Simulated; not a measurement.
Start of a relaxation of Si4C3:

Space group P3m1 (No. 156). a = 3.256 Å, b = 3.256 Å, c = 18.521 Å, α = 90.00°, β = 90.00°, γ = 120.00°
| atom | site | symmetry | x | y | z |
| --- | --- | --- | --- | --- | --- |
| Si | 1c | 3m. | 0.6667 | 0.3333 | 0.2637 |
| Si | 1b | 3m. | 0.3333 | 0.6667 | 0.1319 |
| Si | 1a | 3m. | 0.0000 | 0.0000 | 0.0000 |
| Si | 1b | 3m. | 0.3333 | 0.6667 | 0.7912 |
| Si | 1c | 3m. | 0.6667 | 0.3333 | 0.6593 |
| Si | 1a | 3m. | 0.0000 | 0.0000 | 0.3956 |
| Si | 1b | 3m. | 0.3333 | 0.6667 | 0.5275 |
| Si | 1b | 3m. | 0.3333 | 0.6667 | 0.9203 |
| C | 1b | 3m. | 0.3333 | 0.6667 | 0.2390 |
| C | 1a | 3m. | 0.0000 | 0.0000 | 0.1071 |
| C | 1c | 3m. | 0.6667 | 0.3333 | 0.7665 |
| C | 1b | 3m. | 0.3333 | 0.6667 | 0.6346 |
| C | 1c | 3m. | 0.6667 | 0.3333 | 0.3709 |
| C | 1a | 3m. | 0.0000 | 0.0000 | 0.5027 |

Method: DFT PBE, scalar-relativistic, plane waves, PAW. Cutoff 420 eV, Gaussian smearing, Γ-centred meshes. Cell and atoms relax first on a coarse mesh, the cell is then made exact in the group found at 0.06 to 0.08 Å, and last on a converged mesh; the steps can't lower the symmetry of their start. No spin polarisation.

A guess keeps its type if space group and coordination stay and the shape of the cell changes little (axis ratios within about 15 %, angles within 6°); the volume may change.

Q: Will the relaxed cell still be of the starting type?

A: It keeps its type. The symmetry stays P3m1 (No. 156). The volume per atom shrinks by 5.7 %, from 12.2 to 11.5 Å³. The shortest distance goes from 1.93 Å (Si–C) to 1.89 Å (Si–C). The ratio c/a of the conventional cell changes by a factor of 1.05. Counting neighbours within 15 % of an atom's shortest distance, the start has C 4, Si 1/3/4 and the end C 4, Si 1/3/4.

Energies over the elements count from the elements' standard structures at the same level, with no fitted energy shifts.

Q: At what energy does it end?

A: −0.02 eV/atom. The formation energy is too near zero to say whether this cell lies below the elements.

The last run used a 12×12×2 mesh (in the run's order of axes) for its 14-atom cell and Gaussian smearing of 0.10 eV. For metals, differences of a few meV/atom aren't resolved. The reference form of C is held partly by dispersion forces, which this level lacks. A structure relaxed within its symmetry needn't be a true minimum.

In counts of neighbours, a slash parts the counts of unlike sites.

Wall-clock times with 14 atoms in the input, where recorded: PBE single point (2 runs), 24 to 25 s each; PBE cell relaxation (2 runs), 56 s to 3.1 min each. They ran on one thread of Intel Xeon Platinum 8259CL (Skylake/Cascade Lake). Launch command: `dft run input.yaml --threads 1 --pin off --max-ram 2560MiB --backend cpu --events-out ev --progress --plain --runs-dir out`. The times give a sense of scale, and aren't a controlled comparison. The hosts were shared, and the program was a development build.
